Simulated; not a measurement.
Theory: DFT PBE, scalar-relativistic, plane waves, PAW. Cutoff 420 eV, Γ-centred meshes of about 0.25 Å⁻¹ or finer for metals and 0.3 Å⁻¹ for insulators (2π included), Gaussian smearing. No spin polarisation.

Structures of WS2F, relaxed with PBE:

A. Space group P4/mmm (No. 123), tetragonal, a = 4.635 Å, c = 4.080 Å. Around W lie 2 F at 2.04 Å and 4 S at 2.32 Å; around S lie 2 W at 2.32 Å; F is surrounded by 2 W at 2.04 Å.

B. Space group P4/nmm (No. 129), tetragonal, a = 4.869 Å, c = 7.877 Å. Around W lie 1 F at 1.99 Å, 1 S at 2.12 Å and 4 S at 2.50 Å; around S on a site of symmetry 4mm lies 1 W at 2.12 Å; around S on a site of symmetry -4m2 lie 4 W at 2.50 Å and 4 F at 2.83 Å; F is surrounded by 1 W at 1.99 Å and 4 S at 2.83 Å.

With PBE the energies per atom relative to A are: B +20 meV.

Task: What do the differences become with r2SCAN (500 eV) at these PBE geometries?

Result: The order stays A < B.

| cell | group | coarse PBE screen (meV/atom, to 10) | PBE, fine mesh (meV/atom) | r2SCAN at the PBE cell (meV/atom) | r2SCAN pressure (GPa) | gap PBE (eV) | gap r2SCAN (eV) |
| --- | --- | --- | --- | --- | --- | --- | --- |
| A | P4/mmm | 0 | 0 | 0 | -2.2 | 0.00 | 0.00 |
| B | P4/nmm | 0 | 20 | 29 | -2.0 | 0.00 | 0.00 |

Energies count from A, gaps are read on the mesh, and pressure is positive in compression.

For metals, differences of a few meV/atom aren't resolved. No dispersion correction is applied, so the spacing and binding between layers, chains or molecules are poorly described (P4/nmm), and this can change margins and order among such cells. These runs have no spin–orbit coupling, which can matter for W. In P4/mmm an odd number of electrons in the primitive cell allows no gap without spin; a larger cell or a magnetic state could open one. A magnetic state wasn't ruled out in cells without spin, among them P4/nmm. Cells relaxed within their symmetry can be saddle points.

Wall time of the runs with 4 to 8 atoms in the input, where recorded: r2SCAN single point (2 runs), 26 to 34 s each; PBE cell relaxation (2 runs), 43 to 99 s each. They ran on one thread of Arm Neoverse V1. Launch command: `dft run input.yaml --threads 1 --pin off --max-ram 2560MiB --backend cpu --events-out ev --progress --plain --runs-dir out`. This isn't a like-for-like benchmark. The hosts were shared with other jobs. The program was a development build.
